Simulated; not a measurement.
Structure relaxation of CsGa₃

Level of theory: DFT PBE, scalar-relativistic, plane waves, PAW. Cutoff 420 eV, Γ-centred k mesh, Gaussian smearing, no spin polarisation in the final step.

The start puts CsGa₃ on the Cu3Au (L1_2) structure type (Pm-3m, No. 221), with Cs in place of Au, Ga in place of Cu, at a guessed volume.

```xyz
4
Lattice="4.7431 0.0000 0.0000 0.0000 4.7431 0.0000 0.0000 0.0000 4.7431" Properties=species:S:1:pos:R:3 pbc="T T T"
Cs    0.0000    0.0000    0.0000
Ga    0.0000    2.3715    2.3715
Ga    2.3715    0.0000    2.3715
Ga    2.3715    2.3715    0.0000
```

Cell and atoms relax at zero pressure; the relaxation can't lower the symmetry of the start.

Formation energies are uncorrected and refer to the elements' standard structures at the same level.

(1) Describe the relaxed structure.

(2) What are its volume, energy, density and gap?

Answers

(1) It keeps Pm-3m (No. 221). The result has the Cu3Au (L1_2) structure. Conventional cell: a = 4.958 Å. Cs is coordinated by 12 Ga at 3.51 Å; Ga has 4 Cs at 3.51 Å and 8 Ga at 3.51 Å.

```cif
data_structure
_symmetry_space_group_name_H-M 'Pm-3m'
_symmetry_Int_Tables_number 221
_cell_length_a 4.9581
_cell_length_b 4.9581
_cell_length_c 4.9581
_cell_angle_alpha 90.000
_cell_angle_beta 90.000
_cell_angle_gamma 90.000
_cell_volume 121.88
loop_
_atom_site_label
_atom_site_type_symbol
_atom_site_symmetry_multiplicity
_atom_site_Wyckoff_symbol
_atom_site_fract_x
_atom_site_fract_y
_atom_site_fract_z
_atom_site_occupancy
Cs1 Cs 1 a 0.00000 0.00000 0.00000 1
Ga1 Ga 3 c 0.00000 0.50000 0.50000 1
```

(2) The volume per atom is 30.47 Å³. The density is 4.66 g/cm³, the energy over the elements is 0.45 eV/atom and the gap on the 10×10×10 mesh is 0 eV (a metal).

The final run used a 10×10×10 mesh on its 4-atom cell and 0.10 eV smearing. The k mesh leaves about 4 meV/atom of noise in metals. Symmetry constrained the relaxation, so the result can be a saddle point.

Cost: 3 runs of about 1.3 core-minutes in all, on Arm Neoverse V2 (shared hosts).